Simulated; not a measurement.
YSb built on the zincblende prototype, relaxed with r2SCAN in a PAW code. Space group F-43m (No. 216), cubic; conventional cell a = 6.937 Å, 41.72 Å³ an atom. Y is surrounded by 4 Sb at 3.00 Å; Sb is surrounded by 4 Y at 3.00 Å.

The axes x, y and z are those of this cell:
```
CELL_PARAMETERS angstrom
0.00000 3.46826 3.46826
3.46826 0.00000 3.46826
3.46826 3.46826 0.00000
ATOMIC_POSITIONS crystal
Y 0.00000 0.00000 0.00000
Sb 0.25000 0.25000 0.25000
```

Unstrained: The PBE gap is direct at X: 1.458 eV. The r2SCAN gap is direct at X: 1.752 eV. With HSE06 the gap is 2.101 eV and direct, at X. Meshes: PBE 6×6×6, r2SCAN 6×6×6, HSE06 4×4×4. Strains are changes of length per length, and xy shears are angles. After each strain the atoms were relaxed again with r2SCAN within the symmetry that the strain leaves, so tilts or polar shifts that break it weren't tested; points keep the names that they have in the unstrained zone. (Calculated; spin-unpolarised; the phase may be known or hypothetical.)

(1) Apply xy shear, engineering strain (angle) -5.01 %. How far does the gap move, against the unstrained cell?

Answers

(1) PBE: the gap goes from 1.458 to 1.300 eV (-0.158 eV). r2SCAN: the gap goes from 1.752 to 1.586 eV (-0.166 eV). HSE06: the gap goes from 2.101 to 1.920 eV (-0.181 eV). The r2SCAN energy rises by 2.5 meV an atom.

No spin-orbit coupling is included; it can move band edges with weight on the heavy atoms by tenths of an eV.

The meshes of the hybrids are coarse, so their gaps aren't converged to the digits shown.

Wall time of the runs with 2 atoms in the input: PBE single point (2 runs), 1.7 to 6.9 s each; r2SCAN single point (2 runs), 3.2 to 13 s each; HSE06 single point (2 runs), 39 s to 3.1 min each. They ran on 2 to 4 threads of Intel Xeon Platinum 8488C (Sapphire Rapids), where recorded. Each time covers all that its run computed. Some hosts were shared, and the program was a development build.
